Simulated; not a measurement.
GeW: a bulk modulus from differences

The cell was found from a proposed guess, not taken from experiment.

Level of theory: DFT PBE, scalar-relativistic, plane waves, PAW. The final run on the 4-atom cell used 420 eV, a Γ-centred 12×12×6 mesh, 0.10 eV smearing and no spin polarisation.

```
Ge W
1.0
     3.26633    0.00000    0.00000
     0.00000    3.26633    0.00000
     0.00000    0.00000    5.83000
Ge W
2 2
Direct
  0.50000 0.00000 0.36273
  0.00000 0.50000 0.63727
  0.50000 0.00000 0.85904
  0.00000 0.50000 0.14096
```

The cell was set to several volumes, with shape and atoms relaxed at each where symmetry leaves them free. Pressure is positive in compression, and energies count from the lowest row. No row has a gap on its mesh.

```tsv
row	V (Å³/atom)	P (GPa)	ΔE (meV/atom)
1	13.684	34.30	176.3
2	14.150	23.35	92.9
3	14.617	?	?
4	15.083	6.44	9.1
5	15.550	0.03	0.0
6	16.016	-5.27	7.9
7	16.483	-9.50	29.7
8	17.105	-13.50	75.0
```

**Question.** Find B = −V·ΔP/ΔV from rows 4 and 6 and from rows 1 and 2, and from the two its slope B′ and its value B0 at zero pressure.

**Answer.** Rows 4 and 6 give −(15.083 + 16.016)/2 × (-5.27 − (6.44))/(16.016 − 15.083) = 195.2 GPa at a mean pressure of 0.59 GPa. Rows 1 and 2 give −(13.684 + 14.150)/2 × (23.35 − (34.30))/(14.150 − 13.684) = 327.0 GPa at a mean pressure of 28.82 GPa. So B′ = (327.0 − 195.2)/(28.82 − (0.59)) = 4.67 and B0 = 195.2 − 4.67 × (0.59) = 192.4 GPa. A third-order Birch–Murnaghan fit to all the energies gives B0 = 190.6 GPa and B′ = 5.4.

**Question.** Estimate the pressure and energy of row 3.

**Answer.** From row 5, V0 = 15.550 × (1 + (0.03)/192.4) = 15.552 Å³/atom. Murnaghan's form P = (B0/B′)·[(V0/V)^B′ − 1] gives (192.4/4.67) × [(15.552/14.617)^4.67 − 1] = 13.84 GPa; the computed pressure is 14.16 GPa, so the estimate is off by -0.32 GPa. The work of compression from row 4, with the mean of the two pressures, gives ΔE = 9.1 + (13.84 + 6.44)/2 × (15.083 − 14.617)/160.2 × 1000 = 38.6 meV/atom (1 eV/Å³ = 160.2 GPa); the computed value is 38.7 meV/atom.

These runs have no spin–orbit coupling, which can matter for W. All volumes keep the k mesh of the relaxed cell. A later test with randomly moved atoms came back to the same energy, though modes that don't fit the test's cell weren't probed.

Wall times with 4 atoms in the input, where recorded: PBE cell relaxation (2 runs), 13 to 40 s each; PBE fixed-volume relaxation (7 runs), 21 to 37 s each. They ran on one thread of Intel Xeon Gold 6455B (Sapphire Rapids). Launch command: `dft run input.yaml --threads 1 --pin off --max-ram 2560MiB --backend cpu --events-out ev --progress --plain --runs-dir out`. Each time covers all that its run computed. The hosts were shared, and the program was a development build.
